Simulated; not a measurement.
# Zone-centre phonons of Ge3PN: input and output

Theory: DFT PBE, scalar-relativistic, plane waves, PAW.

It can be run as:
```bash
dft run input.yaml --threads 1 --pin off --backend cpu --events-out ev --progress --plain --runs-dir out  # memory cap (--max-ram) not shown
```

Input (bare energies are in eV):
```yaml
crystal:
  lattice:
    - [4.4056767919, 0.0, 0.0]
    - [0.0, 4.4056767919, 0.0]
    - [0.0, 0.0, 4.4056767919]
  atoms:
    - { symbol: Ge, position: [0.0, 0.5, 0.5] }
    - { symbol: Ge, position: [0.5, 0.0, 0.5] }
    - { symbol: Ge, position: [0.5, 0.5, 0.0] }
    - { symbol: P, position: [0.0, 0.0, 0.0] }
    - { symbol: "N", position: [0.5, 0.5, 0.5] }
basis:
  ecutwfc: 420
kpoints:
  mp_grid: { grid: [8, 8, 8] }
hamiltonian:
  xc: pbe
scf:
  occupations: { method: fermi_dirac, width: 0.15 }
output:
  eigenvalues: true
phonons:
  method: dfpt
  eigenvectors: true
```

The end of the output:
```
--- Phonons (Γ-DFPT): 4 representative perturbations + reference, on 125 of 512 k-points (Σ response iterations 15) ---
  k mesh reduced under 8 symmetry operations, with k and −k counted as one. Each operation leaves every solved displacement unchanged or reverses it
  ASR residual: 6.415e-5 → 0.000e0 eV/Å²; symmetrization residual: 2.910e-6 eV/Å²
  ASR residual per site (eV/Å²): 9.82e-6 9.82e-6 9.82e-6 3.61e-5 6.41e-5
  Γ frequencies (cm⁻¹): -294.28 -294.28 -294.28 -129.46 -129.46 -129.46 -47.28 -47.28 -47.28 0.00 0.00 0.00 124.53 124.53 124.53
  non-analytic LO–TO correction: not included (Born effective charges unavailable; polar crystals: no LO–TO splitting at Γ)
```

Its imaginary modes show that this cell, built by swapping an element in a database structure, isn't a minimum of the energy. In a metal, frequencies and elastic constants depend on the k mesh and the smearing, soft modes and shear constants most. A semilocal functional can close a gap that the real compound has.

Negative frequencies stand for imaginary ones: the cell is unstable against these modes.

Timing: the PBE phonon run behind this took 2.7 min of wall time on one thread (processor not recorded). The program was a development build.
